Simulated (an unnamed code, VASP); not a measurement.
# MgO in two plane-wave programs

Wanted: the spread between two codes on one cell, functional and k mesh. The cell is taken from a series of runs on this material, whose earlier steps may have relaxed, scaled, displaced or heated it; both programs get it as it stands.

Method: plane waves, with VASP 6.6.1 beside it; HSE06, in the unnamed code.

### Step 1. Starting point

It takes space group I4/mmm (No. 139, tetragonal). Conventional cell: a = 2.891 Å, b = 2.891 Å, c = 4.300 Å, α = 90.00°, β = 90.00°, γ = 90.00°. Nearest to Mg lie 6 O at 2.04 to 2.15 Å. Nearest to O lie 6 Mg at 2.04 to 2.15 Å. Farther neighbours and most contacts between anions are not listed.

As a file:

```cif
data_structure
_symmetry_space_group_name_H-M 'P 1'
_symmetry_Int_Tables_number 1
_cell_length_a 2.8911
_cell_length_b 2.8911
_cell_length_c 4.2995
_cell_angle_alpha 90.000
_cell_angle_beta 90.000
_cell_angle_gamma 90.000
_cell_volume 35.94
loop_
_atom_site_label
_atom_site_type_symbol
_atom_site_fract_x
_atom_site_fract_y
_atom_site_fract_z
_atom_site_occupancy
Mg1 Mg 0.00000 0.00000 0.00000 1
Mg2 Mg 0.50000 0.50000 0.50000 1
O3 O 0.00000 0.00000 0.50000 1
O4 O 0.50000 0.50000 0.00000 1
```

### Step 2. The unnamed code: single point, HSE06

The unnamed code runs on its PAW soft_1 files.

With cell and atoms fixed, the geometry can't cause a difference; cores, projectors, grids and the points listed under the comparison can.

Contents of input.yaml:

```yaml
crystal:
  lattice:
    - [2.89112186, 0.0, 0.0]
    - [0.0, 2.89112186, 0.0]
    - [0.0, 0.0, 4.2995143568]
  atoms:
    - { symbol: Mg, position: [0.0, 0.0, 0.0] }
    - { symbol: Mg, position: [0.5, 0.5, 0.5] }
    - { symbol: O, position: [0.0, 0.0, 0.5] }
    - { symbol: O, position: [0.5, 0.5, 0.0] }
kpoints:
  mp_grid: { grid: [6, 6, 5] }
scf:
  occupations: { method: fermi_dirac, width: 0.02 }
hamiltonian:
  xc: hse06
  pseudopotentials: { kind: paw, paw: { folder: soft_1 } }
basis:
  ecutwfc: 600
output:
  forces: true
  stress: true
```

Command:

```sh
> dft run input.yaml --threads 8 --pin off --max-ram 18432MiB --backend cpu --events-out ev --progress --plain --runs-dir out
```

Numbers of over 12 decimals in the logs are rounded to 6 here.

Log:

```text
Warning: output.stress: scf.convergence.dr2_threshold = 1e-7 eV (the SCF's general default) is looser than the 4e-10 eV advised for a printed stress (1e-10 eV for each atom of the cell: 4). What an SCF threshold leaves in a stress goes as its square root, and in the free energy as the threshold itself, and one threshold admits the most on a small cell: [figures from the program's tests cut] Set scf.convergence.dr2_threshold to 4e-10 eV or tighter. The threshold is an SCF's pass mark: one that does not reach it within its budget of iterations ends unconverged, or closes short of it on a stop that the run arms, and scf.convergence.dr2_threshold's page says what that costs each kind of run
Warning: output.stress: scf.exx.energy_threshold = 1e-6 eV is looser than the 4e-8 eV advised for a stress under a hybrid functional (1e-8 eV for each atom of the cell: 4). Every SCF of the exchange loop can meet its threshold on dr2 while the loop round them stops early: no threshold on dr2 bounds what that leaves in the stress. Set scf.exx.energy_threshold to 4e-8 eV or tighter. The threshold is the loop's pass mark: a loop that does not reach it within its budget of cycles ends unconverged, and scf.exx.energy_threshold's page has the law
Engine: dft, aarch64-unknown-linux-gnu
Pseudopotentials: kind: paw
Pseudopotential: Mg, paw, valence charge 10, recommended cutoff 420 eV (normal), soft_1/Mg.paw
Pseudopotential: O, paw, valence charge 6, recommended cutoff 420 eV (normal), soft_1/O.paw
Functional definition: HSE06
  parameter a = 0.25
  parameter omega = 0.11/bohr
  exchange = pbe_x - a*pbe_x_sr(omega) + a*exact_x_sr(omega)
  correlation = pbe_c
Crystal: 4 atoms, lattice volume = 35.938 Å³
Basis set: ecut = 600 eV, 1221 PW (Γ), exchange–correlation on 48×48×72 points (8 copies of the dense FFT grid, shifted against one another)
Bands: 20, of which v1, the nominal top of the filled ones, is band 16 counted from 1 (15 counted from 0)
Symmetry: 32 space group operations
Space group: I4/mmm (ITA 139), of the structure as read, at distance tolerance 3.3e-5 Å
k-points: 30 of 180
Non-local potential: Mg, projectors of the file, l = 0: 3, l = 1: 2, l = 2: 1
Non-local potential: O, projectors of the file, l = 0: 2, l = 1: 2, l = 2: 1
PAW form: soft (Blöchl's): semilocal exchange-correlation on the pseudo side does not see the compensation charge
PAW frozen core: Mg, regenerated for the run's functional, and the local potential with it (the file was generated under x = pbe(κ = 0.804, μ = 0.219515), c = pbe(β = 0.066725))
PAW frozen core: O, regenerated for the run's functional, and the local potential with it (the file was generated under x = pbe(κ = 0.804, μ = 0.219515), c = pbe(β = 0.066725))
PAW one-centre angular grid: Mg, 110 points (default); XC on 96 Gauss nodes
PAW one-centre angular grid: O, 110 points (default); XC on 96 Gauss nodes
Initial density: superposition of atomic densities (chi_scale 0.1, normalization cell, long waves kept (reshape's long-wave potential 0.00 eV rms))
Initial wavefunctions: pseudopotential atomic-orbital guess
Functional: x = pbe(κ = 0.804, μ = 0.219515), c = pbe(β = 0.066725), warm-up for x = pbe(κ = 0.804, μ = 0.219515) + 0.25 (exact − pbe) at short range (hse, ω = 0.207870 Å⁻¹), c = pbe(β = 0.066725); HSE06 as pw.x's `hse` composes it (authors' and Libxc's form: `xc: wpbeh`)
SCF iter   1: F=—  HF=-4988.039690 eV  |F-HF|=—  |Δ(HF+E_count)|=         —  Δρ=7.25e-2  dr2=1.03e0  ethr=1.00e-1  ⟨swp⟩=6.0  Hψ=1807  notcnv=0
preconditioner: auto → none  [insulator: Δε(μ)=4.698 eV  Ē_g=16.244 eV  σ=0.020 eV  W_gap=1.00  n_scr=14 (ndim 8)  ℏωp=24.8 eV  f_vac=0.000  D(μ)=0.00/eV (n_scr^D=0)]
SCF iter   2: F=—  HF=-4988.051975 eV  |F-HF|=—  |Δ(HF+E_count)|=   1.23e-2  Δρ=2.89e-2  dr2=1.84e-1  ethr=3.22e-3  ⟨swp⟩=3.7  Hψ=1523  notcnv=0  defer=4
iter 3 solved again at ethr=2.18e-5 eV; its pass at ethr=5.74e-4 eV (dr2=6.97e-3 eV) is discarded
SCF iter   3: F=—  HF=-4988.152946 eV  |F-HF|=—  |Δ(HF+E_count)|=   1.01e-1  Δρ=5.39e-3  dr2=6.69e-3  ethr=2.18e-5  ⟨swp⟩=4.1  Hψ=2744  notcnv=0  defer=14
SCF iter   4: F=-4988.159958 eV  HF=-4988.159944 eV  |F-HF|=1.47e-5  |Δ(HF+E_count)|=   7.00e-3  Δρ=6.36e-4  dr2=7.50e-5  ethr=2.09e-5  ⟨swp⟩=3.2  Hψ=1488  notcnv=0  defer=7
SCF 1 stopped early in 4 iterations: F = -4988.159958 eV  dr2 = 7.50e-5
  greatest PAW one-centre occupation: 1.000 electrons in one spin orbital (limit 2), on the Mg atom at site 1 (counted from 0), in its partial waves of l = 0
Initial density: handed on by an earlier stage of this run
Initial wavefunctions: those handed on with the density
Functional: x = pbe(κ = 0.804, μ = 0.219515) + 0.25 (exact − pbe) at short range (hse, ω = 0.207870 Å⁻¹), c = pbe(β = 0.066725); HSE06 as pw.x's `hse` composes it (authors' and Libxc's form: `xc: wpbeh`)
Exchange kernel: α = 0.2500, screened, ω = 0.2079 Å⁻¹, Wigner–Seitz truncation, v(0) = 1042.4687 eV·Å³, q-mesh 6×6×5, nearest image of the exchange supercell L = 17.35 Å, pair-density grid 18×18×24, without the augmentation charges, whose exchange is taken in its separable form by FFT convolution over the k-point mesh (sized by the pseudopotential files, 24×24×36 at the most), smooth part of the exact exchange by density-matrix convolution
Frozen-core exchange: fock
SCF iter   1: F=—  HF=-4988.636681 eV  |F-HF|=—  |Δ(HF+E_count)|=         —  Δρ=8.72e-3  dr2=1.26e-2  ethr=2.35e-6  ⟨swp⟩=5.4  Hψ=2597  notcnv=0
preconditioner: auto → none  [insulator: Δε(μ)=6.765 eV  Ē_g=18.752 eV  σ=0.020 eV  W_gap=1.00  n_scr=14 (ndim 8)  ℏωp=24.8 eV  f_vac=0.000  D(μ)=0.00/eV (n_scr^D=0)]
SCF iter   2: F=—  HF=-4988.631777 eV  |F-HF|=—  |Δ(HF+E_count)|=   4.90e-3  Δρ=3.24e-3  dr2=1.85e-3  ethr=2.35e-6  ⟨swp⟩=3.1  Hψ=1704  notcnv=0
SCF iter   3: F=—  HF=-4988.637585 eV  |F-HF|=—  |Δ(HF+E_count)|=   5.81e-3  Δρ=1.25e-3  dr2=6.10e-4  ethr=2.35e-6  ⟨swp⟩=3.6  Hψ=1620  notcnv=0
SCF iter   4: F=—  HF=-4988.637453 eV  |F-HF|=—  |Δ(HF+E_count)|=   1.32e-4  Δρ=6.17e-4  dr2=1.29e-4  ethr=1.84e-6  ⟨swp⟩=3.9  Hψ=1490  notcnv=0
SCF iter   5: F=—  HF=-4988.637420 eV  |F-HF|=—  |Δ(HF+E_count)|=   3.24e-5  Δρ=1.18e-4  dr2=7.86e-6  ethr=3.35e-7  ⟨swp⟩=3.0  Hψ=1239  notcnv=0
SCF iter   6: F=-4988.637451 eV  HF=-4988.637456 eV  |F-HF|=4.63e-6  |Δ(HF+E_count)|=   3.54e-5  Δρ=6.81e-5  dr2=1.84e-6  ethr=1.15e-8  ⟨swp⟩=3.7  Hψ=1571  notcnv=0
SCF 2 stopped early in 6 iterations: F = -4988.637451 eV  dr2 = 1.84e-6
hybrid outer 1: dexx = +7.000e-3 eV, tail = 7.12e-5 eV
Exchange kernel: α = 0.2500, screened, ω = 0.2079 Å⁻¹, Wigner–Seitz truncation, v(0) = 1042.4687 eV·Å³, q-mesh 6×6×5, nearest image of the exchange supercell L = 17.35 Å, pair-density grid 18×18×24, without the augmentation charges, whose exchange is taken in its separable form by FFT convolution over the k-point mesh (sized by the pseudopotential files, 24×24×36 at the most), smooth part of the exact exchange by density-matrix convolution
Frozen-core exchange: fock
SCF iter   1: F=—  HF=-4988.637369 eV  |F-HF|=—  |Δ(HF+E_count)|=         —  Δρ=7.35e-5  dr2=1.53e-6  ethr=1.11e-6  ⟨swp⟩=3.0  Hψ=1243  notcnv=0
preconditioner: auto → none  [insulator: Δε(μ)=6.808 eV  Ē_g=18.753 eV  σ=0.020 eV  W_gap=1.00  n_scr=14 (ndim 8)  ℏωp=24.8 eV  f_vac=0.000  D(μ)=0.00/eV (n_scr^D=0)]
SCF iter   2: F=—  HF=-4988.637369 eV  |F-HF|=—  |Δ(HF+E_count)|=   4.76e-8  Δρ=2.32e-5  dr2=1.20e-7  ethr=4.60e-9  ⟨swp⟩=4.0  Hψ=1751  notcnv=0
SCF iter   3: F=—  HF=-4988.637369 eV  |F-HF|=—  |Δ(HF+E_count)|=   2.42e-7  Δρ=8.70e-6  dr2=1.87e-8  ethr=2.59e-10  ⟨swp⟩=4.0  Hψ=1899  notcnv=0
SCF iter   4: F=-4988.637369 eV  HF=-4988.637369 eV  |F-HF|=5.18e-10  |Δ(HF+E_count)|=   7.13e-9  Δρ=1.70e-6  dr2=1.35e-9  ethr=4.40e-11  ⟨swp⟩=3.0  Hψ=1511  notcnv=0
SCF 3 converged in 4 iterations: F = -4988.637369 eV  dr2 = 1.35e-9
  Residual-converged pass: ⟨swp⟩=2.6  Hψ=1006  notcnv=0  max |occ|·‖R‖ = 2.3e-6 eV (tolerance 2.4e-6 eV)  dr2=1.33e-9  dr2_onsite=1.77e-10  max |Δocc| = 0.0e0
hybrid outer 2: dexx = +2.206e-7 eV, tail = 3.30e-8 eV, Δε = 2.79e-3 eV (about 1.26e-4 eV left of the loop's levels)
hybrid SCF converged: 2 outer / 10 inner (+4 warm-up), last move |dexx| = 2.21e-7 eV, tail = 3.30e-8 eV
Stability not checked: this state was not tested for a lower state beside it, because the functional holds exact exchange (a hybrid, or Hartree-Fock), whose exchange loop this test does not read (fock_operator; see scf.lower_state_search)
Free energy (F): -4988.637369 eV
Frozen-core exchange: fock
Harris-Foulkes:  -4988.637369 eV  (|F-HF|=5.18e-10)
Internal energy: -4988.637369 eV  (E = F + TS)
E sigma→0 (E₀):  -4988.637369 eV
Fermi energy:    10.755493 eV
--- Per-component energies (eV) ---
  E_band       = -665.939667
  E_kinetic    = 491.684304
  E_local      = -3341.271971  (includes V_loc(G=0)·N_el)
  E_nonlocal   = 489.953295
  E_hartree    = 1110.186882
  E_xc         = -163.059084
  E_vxc        = -207.008366  (∫ρ·V_xc dr)
  E_exx        = -143.306954  (= α·E_x^exact, valence–valence)
  E_paw        = -822.336059  (= ΣΔE_a)
  E_vpaw       = -33.057678  (= ΣTr[D̂ρ^β])
  E_aug_tail   = 0.000368  (compensation charges beyond the density's cutoff)
  E_ewald      = -2610.365069
  E_core_change = -0.123082  (= ΣΔE_core)
  E_smearing   = -0.000000  (= −TS)
  E_closure    = 0.000001  (closes the sum)
  Σ components = -4988.637369   (vs F -4988.637369, Δ=0.00e0)
--- Forces (eV/Å), atoms counted from 1 ---
  atom   1  Mg     0.00000000    -0.00000000     0.00000000
  atom   2  Mg     0.00000000    -0.00000000    -0.00000000
  atom   3  O     -0.00000000    -0.00000000     0.00000000
  atom   4  O     -0.00000000     0.00000000     0.00000000
  max |Σ_I F_I| component: 2.12e-30 eV/Å
--- Stress (GPa, compression-positive) ---
       10.436191       0.000000       0.000000
        0.000000      10.436191       0.000000
        0.000000       0.000000      -1.187684
  P = ⅓ Tr σ = 6.5616 GPa (65.616 kbar)
--- Band table (eV; the first three rows and the last of 30) ---
  k-point 0: bands = [... 12 lower, 5.9092, 7.2271, 7.2271, 7.3523, 14.1587, 18.5931]
  k-point 1: bands = [... 12 lower, 6.0174, 6.6113, 7.0800, 7.0800, 15.0080, 18.9163]
  k-point 2: bands = [... 12 lower, 6.3160, 6.3160, 6.7196, 6.7196, 16.7854, 18.5784]
  k-point 29: bands = [... 12 lower, 4.3670, 4.3670, 5.5389, 5.5389, 20.2854, 20.2854]
  guard bands above this table: 2 of the run's 20 bands. The solve was not asked for them (output.publish_guard_bands: true or output.eigenvalues: true publishes all)
```

Together with a second run for the bands (not shown), it took 7.2 min on 8 threads of Arm Neoverse N1, shared host.

Reading the cycles: dr2 is the Hartree energy of the density residual (eV), the measure of convergence; HF is the Harris–Foulkes estimate of the energy, which meets the free energy F at convergence.

The run ends at a pressure of 6.56 GPa.

(Part 1 of 2 ends here.)

[Lines on the potential files, build, host, timing and source positions are cut from VASP's logs without a mark.]

[Logs are printed without paths, hosts, clocks, repeated set-up lines and the standing remarks that a program may print on its own settings, such as how far it seeks lower states.]

[Hosts, paths, dates, database ids (printed as entryN), source tags and the programs' standing remarks are cut or masked in the printed files.]

[VASP runs that did not converge can be left out without a line of their own.]
